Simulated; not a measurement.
Ac3P4 in the Th3P4-type structure

Level of theory: DFT, PBE, scalar-relativistic, no spin polarisation; plane waves to 600 eV with PAW datasets, Γ-centred 4×4×4 mesh, 0.05 eV Gaussian smearing; PAW files: the program's generated set soft_2.

```
CELL_PARAMETERS angstrom
-4.57673 4.57673 4.57673
4.57673 -4.57673 4.57673
4.57673 4.57673 -4.57673
ATOMIC_POSITIONS crystal
Ac 0.25000 0.62500 0.37500
Ac 0.75000 0.87500 0.12500
Ac 0.37500 0.25000 0.62500
Ac 0.12500 0.75000 0.87500
Ac 0.62500 0.37500 0.25000
Ac 0.87500 0.12500 0.75000
P 0.16312 0.16312 0.16312
P 0.50000 0.00000 0.33688
P 0.00000 0.33688 0.50000
P 0.33688 0.50000 0.00000
P 0.66312 0.66312 0.66312
P 0.50000 0.00000 0.83688
P 0.83688 0.50000 0.00000
P 0.00000 0.83688 0.50000
```

The cell came from substitution into a structure type; whether the compound takes it is for experiment to say.

The geometry was relaxed with PBE and stays fixed; the gap of the first row includes a band path, the others are on their meshes. A negative pressure means that the level wants a smaller cell.

| level | k-mesh | gap (eV) | P (GPa) | f electrons (Löwdin) | rough cost (core-min) |
| --- | --- | --- | --- | --- | --- |
| PBE | 4×4×4 | metal | 0.0 | 0.51 | – |
| LDA | 4×4×4 | metal | -4.1 | 0.51 | 2.6 |
| r²SCAN | 4×4×4 | metal | 0.7 | 0.51 | 4 |
| PBE with spin–orbit coupling | 4×4×4 | metal | -0.4 | 0.48 | 30 |

**Question.** Give the gap and the pressure for PBEsol (4×4×4).

**Answer.** Gap zero (metallic), pressure -2.8 GPa; cost of the order of 2.6 core-minutes.

**Reading the ladder.**

To first order a pressure P at this geometry moves the equilibrium volume by ΔV/V ≈ P/B0, with B0 = 67 GPa from PBE's equation of state: PBE with spin–orbit coupling −0.37/66.6 = −0.6 %, about 27.2 Å³/atom; r²SCAN 0.66/66.6 = +1.0 %, about 27.7 Å³/atom; PBEsol −2.80/66.6 = −4.2 %, about 26.2 Å³/atom; LDA −4.08/66.6 = −6.1 %, about 25.7 Å³/atom (from 27.39). These are estimates, not relaxations, and those over 6 % overshoot where the cell shrinks, since it stiffens.

The pressures rise from LDA over PBEsol to PBE. The gradient terms favour an uneven density and so weaken the binding; PBEsol's are smaller than PBE's, and LDA has none.

Pressures are a third of the stress tensor's trace; costs are rough, on shared cores.
